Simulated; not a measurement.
IrS2 and its competing phases

The calculation used DFT PBE, scalar-relativistic, plane waves, PAW. All cells share a 420 eV cutoff and Γ-centred k meshes spaced about 0.3 Å⁻¹ or finer (0.25 for metals, 2π included). No spin polarisation.

Formation energies are uncorrected and refer to the elements' standard structures at the same level.

All energies are static (0 K, no zero-point motion). Weakly bound directions are ill-defined at this level, which has no dispersion term (P-1), and this can change margins and order among such cells. Spin–orbit coupling, which can matter for Ir, is left out. The reference form of S is held partly by dispersion forces, which this level lacks.

The competitors are the elements and 3 reference phases of this chemical system (from databases or known types: Ir2S3, Ir3S8, IrS2), relaxed at the same level; other known phases may be missing.

The candidate was reached from: a relaxed cell, shaken at random and relaxed again.

Space group P-1 (No. 2). a = 3.591 Å, b = 5.760 Å, c = 6.708 Å, α = 97.84°, β = 103.08°, γ = 96.26°
```csv
atom,site,symmetry,x,y,z
Ir,2i,1,0.7994,0.7763,0.4916
S,2i,1,0.3522,0.6265,0.6827
S,2i,1,0.7803,0.1258,0.7134
```

Question: Where does it stand against these competitors?

Answer: Not the lowest form: another structure of the same formula lies lower. Its formation energy is -0.338 eV/atom. The lowest competing phase at this composition is this:

```
phase    space group             source  share of atoms  ΔE_f (eV/atom)
 IrS2  Pnma (No. 62)  Materials Project          1.0000          -0.410
```

The candidate lies 72 meV/atom above this phase. The candidate matches no cell in the subsets of the Crystallography Open Database and the Materials Project at hand. It is metastable at best. Phonons aren't part of this comparison.
